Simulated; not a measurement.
The elements of this relaxed trial crystal are hidden behind letters.

```
lattice vectors (Å)
   4.7257    0.0000    0.0000
  -2.3628    4.0926    0.0000
   0.0000    0.0000    5.7013
fractional positions
X 0.6321 0.0000 0.2875
X 0.0000 0.6321 0.2875
X 0.3679 0.3679 0.2875
X 0.6321 0.0000 0.7125
X 0.0000 0.6321 0.7125
X 0.3679 0.3679 0.7125
Z 0.0000 0.0000 0.0000
```

All numbers below come from DFT PBE, scalar-relativistic, plane waves, PAW. Cutoff 420 eV, Γ-centred 6×6×6 mesh (7-atom cell), Gaussian smearing of 0.10 eV, no spin polarisation.

| Property | Result |
| --- | --- |
| Space group | P-62m (No. 189) |
| Conventional cell | a = 4.726 Å, c = 5.701 Å |
| Volume per atom | 15.75 Å³ |
| Density | 4.06 g/cm³ |
| Formation energy | +0.15 eV/atom |
| Gap on the 6×6×6 mesh of the 7-atom cell | 0 eV (a metal) |

Energies are uncorrected and count from the elements' standard states at the same level.

Question: X is a p-block element of period 3 and Z is a d-block element of period 5. Which elements are they?

Answer: X = Si, Z = Ru, so the formula is Si6Ru. Density times volume gives a mean mass of 4.06 × 15.75/1.6605 = 38.5 u per atom, and this set has 38.5 u. Si is surrounded by 1 Ru at 2.39 Å, 1 Si at 2.42 Å and 4 Si at 2.60 Å; Ru has 6 Si at 2.39 Å. Other sets within the hints have nearly the same mass, so mass alone doesn't settle it; this one was computed.

Symmetry constrained the relaxation, so the result can be a saddle point. Another cell of the same search, in Pmm2, lies 163 meV/atom lower, so this cell isn't the stable form at this level.

Wall time of the runs, where recorded: PBE single point (7 atoms), 29 s on one thread; PBE cell relaxation (3 runs, 7 to 14 atoms), 43 to 83 s each on 1 to 4 threads. They ran on AMD EPYC 7R43 (Zen 3). Launch command of the longest: `dft run input.yaml --threads 4 --pin off --max-ram 10240MiB --backend cpu --events-out ev --progress --plain --runs-dir out`. This isn't a like-for-like benchmark. The hosts were shared, and the program was a development build.
